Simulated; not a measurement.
# Polymorphs of SmZn3I2

Level of theory: DFT PBE, scalar-relativistic, plane waves, PAW, and for the lanthanide a 4f-in-core norm-conserving potential. All cells share a 690 eV cutoff and Γ-centred k meshes spaced at most about 0.3 Å⁻¹ (about 0.25 or finer for metals, 2π included). No spin polarisation.

Formation energies are uncorrected and refer to the elements' standard structures at the same level.

Temperature and zero-point effects are left out. Only the structures computed here compete, so a lower one can exist. No dispersion correction is applied, so the spacing and binding between layers, chains or molecules are poorly described (P-3m1), and this can change margins and order among such cells. These runs have no spin–orbit coupling, which can matter for I. In P-3m1, R-3m, Pmm2 an odd number of valence electrons (the lanthanide is held trivalent, its 4f shell in the core) allows no gap without spin; another valence of the lanthanide, a larger cell or a magnetic state could open one. The reference form of I is held partly by dispersion forces, which this level lacks.

Invented guesses were relaxed alike, and ends that match in structure were merged. ΔE counts from the first row. Coordination counts I atoms around Sm and Zn (those within 1.25 times the shortest such distance or 1.15 times the sum of covalent radii, 1.27 where that leaves under three; a plus sign parts nearer from farther groups; the shortest distance is added where it exceeds 1.18 times the sum of covalent radii; a slash parts the counts of unlike sites). The ends were matched against large subsets of the Crystallography Open Database and the Materials Project, so a missing match doesn't prove that a structure is unreported.

```csv
#,reached from,type and space group,atoms,Å³/atom,coordination,ΔE (meV/atom),gap on mesh (eV),in databases
1,Li3NdSb2 type (P-3m1),P-3m1 (No. 164),6,31.7,"Sm 6, Zn 1+3 from 3.8 Å/6 from 4.6 Å",0,0.00,no match
2,La2MgAl3 type (R-3m),R-3m (No. 166),6,25.9,"Sm 6, Zn 6 from 3.6 Å",200,0.00,no match
3,La2SbAu3 type (Pmm2),Pmm2 (No. 25),6,30.7,"Sm 6, Zn 4 from 3.1 Å/4 from 3.7 Å/6 from 4.0 Å",238,0.00,no match
```

The lowest: Space group P-3m1 (No. 164), trigonal, a = 4.355 Å, c = 11.570 Å. Around Sm lie 6 I at 3.17 Å and 6 Sm at 4.36 Å; Zn on a site of symmetry -3m has 6 Zn at 2.51 Å; Zn on a site of symmetry 3m has 6 Zn at 2.51 Å; I is surrounded by 3 Sm at 3.17 Å. Its energy over the elements is −0.50 eV/atom. A negative formation energy is needed for stability but isn't enough: competing phases decide. An observed structure of this formula, if there is one, may be missing.

```cif
data_structure
_symmetry_space_group_name_H-M 'P-3m1'
_symmetry_Int_Tables_number 164
_cell_length_a 4.3554
_cell_length_b 4.3554
_cell_length_c 11.5703
_cell_angle_alpha 90.000
_cell_angle_beta 90.000
_cell_angle_gamma 120.000
_cell_volume 190.08
loop_
_atom_site_label
_atom_site_type_symbol
_atom_site_symmetry_multiplicity
_atom_site_Wyckoff_symbol
_atom_site_fract_x
_atom_site_fract_y
_atom_site_fract_z
_atom_site_occupancy
Sm1 Sm 1 a 0.00000 0.00000 0.00000 1
Zn1 Zn 1 b 0.00000 0.00000 0.50000 1
Zn2 Zn 2 d 0.66667 0.33333 0.50156 1
I1 I 2 d 0.66667 0.33333 0.83308 1
```

The second: Space group R-3m (No. 166), trigonal, a = 5.815 Å, c = 15.924 Å. Around Sm lie 6 Zn at 3.14 Å and 6 I at 3.41 Å; around Zn lie 4 Zn at 2.91 Å, 2 Sm at 3.14 Å and 6 I at 3.57–3.65 Å; I is surrounded by 3 Sm at 3.41 Å, 3 I at 3.56 Å, 9 Zn at 3.57–3.65 Å and 1 I at 4.13 Å. Counting I atoms around Sm and Zn, the first has Sm 6, Zn 1+3 from 3.8 Å/6 from 4.6 Å and the second has Sm 6, Zn 6 from 3.6 Å. Cells relaxed within their symmetry can be saddle points.

```yaml
crystal:
  lattice:
    - [2.90751, 1.67865, 5.30785]
    - [-2.90751, 1.67865, 5.30785]
    - [0.00000, -3.35731, 5.30785]
  atoms:
    - { symbol: Sm, position: [0.00000, 0.00000, 0.00000] }
    - { symbol: Zn, position: [0.00000, 0.50000, 0.00000] }
    - { symbol: Zn, position: [0.50000, 0.00000, 0.00000] }
    - { symbol: Zn, position: [0.00000, 0.00000, 0.50000] }
    - { symbol: I, position: [0.62977, 0.62977, 0.62977] }
    - { symbol: I, position: [0.37023, 0.37023, 0.37023] }
```

Some types were kept out of the candidates beforehand, so the set may lack a known form.

The lanthanide is trivalent by construction, without f bands, f moments or other valences. The reference runs of the other elements, and any phases without the lanthanide, used 420 eV, which shifts energies against them by under 10 meV/atom. The lanthanide's reference is the lowest of its hcp, dhcp and fcc cells.
